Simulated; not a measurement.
# ThAs (rocksalt): equation of state and elastic constants

One table from this session's results is given with a row withheld; the runs are named, their logs left out.

Computed with an electronic-structure code (DFT PBE, scalar-relativistic, plane waves, PAW, unless a step's input says otherwise).

## The structure to begin with

Symmetry: Fm-3m, No. 225, cubic system. The conventional cell has a = 6.010 Å, b = 6.010 Å, c = 6.010 Å, α = 90.00°, β = 90.00°, γ = 90.00°. Th (site symmetry m-3m) has 6 As at 3.01 Å as nearest neighbours. As (site symmetry m-3m) has 6 Th at 3.01 Å as nearest neighbours.

As a file:

```cif
data_structure
_symmetry_space_group_name_H-M 'P 1'
_symmetry_Int_Tables_number 1
_cell_length_a 4.2498
_cell_length_b 4.2498
_cell_length_c 4.2498
_cell_angle_alpha 60.000
_cell_angle_beta 60.000
_cell_angle_gamma 60.000
_cell_volume 54.27
loop_
_atom_site_label
_atom_site_type_symbol
_atom_site_fract_x
_atom_site_fract_y
_atom_site_fract_z
_atom_site_occupancy
Th1 Th 0.50000 0.50000 0.50000 1
As1 As 0.00000 0.00000 0.00000 1
```

An earlier run at PBE left this cell at 27.137 Å³/atom and 0.00 GPa (10×10×10 mesh).

Volume factors to run: 0.980, 1.020, 0.960, 1.040, 1.070, 1.100, 0.945.

The first run:

The input, input.yaml:

```yaml
crystal:
  lattice:
    - [0.0, 2.9848799327, 2.9848799327]
    - [2.9848799327, 0.0, 2.9848799327]
    - [2.9848799327, 2.9848799327, 0.0]
  atoms:
    - { symbol: Th, position: [0.5, 0.5, 0.5] }
    - { symbol: As, position: [0.0, 0.0, 0.0] }
basis:
  ecutwfc: 420
  ecutrho_ratio: 4
kpoints:
  mp_grid: { grid: [10, 10, 10] }
hamiltonian:
  xc: pbe
scf:
  occupations: { method: gaussian, width: 0.05 }
output:
  forces: true
  stress: true
  eigenvalues: true
```

Steps of the session up to this table: At 0.980 of the relaxed volume; At 1.020 of the relaxed volume; Volume × 0.960; Volume × 1.040; Volume × 1.070; At 1.100 of the relaxed volume; Scaling the volume by 0.945.

One table of the session follows, with a row left open; its other results are not shown here.

It belongs to the step «The fit». 

```
volume (Å³/atom)  energy (meV/atom)  pressure (GPa)
          25.644              28.27            6.40
          26.051              14.53            4.46
          26.594               3.49            2.11
          27.137               0.00            0.00
          27.679                  ?               ?
          28.222              12.64           -3.59
          29.036              36.74           -5.82
          29.850              71.30           -7.72
```

**Question.** Estimate the row for volume (Å³/atom) = 27.679.

Worked estimate for «energy (meV/atom)». A straight line through the neighbours (27.137, 0.00) and (28.222, 12.64) gives 0.00 + (12.64 − 0.00) × (27.679 − 27.137) / (28.222 − 27.137) = 6.31; a parabola fitted to 4 rows on both sides gives 3.40.

**Answer.** energy (meV/atom): 3.27; pressure (GPa): -1.89. In «energy (meV/atom)» the line misses by +3.04 and the parabola by +0.13.

Wall times with 2 atoms in the input, where recorded: PBE single point (8 runs), 1.8 to 14 s each; PBE elastic-constant run, 24 s. They ran on 2 threads (processor not recorded). This isn't a like-for-like benchmark. The program was a development build.
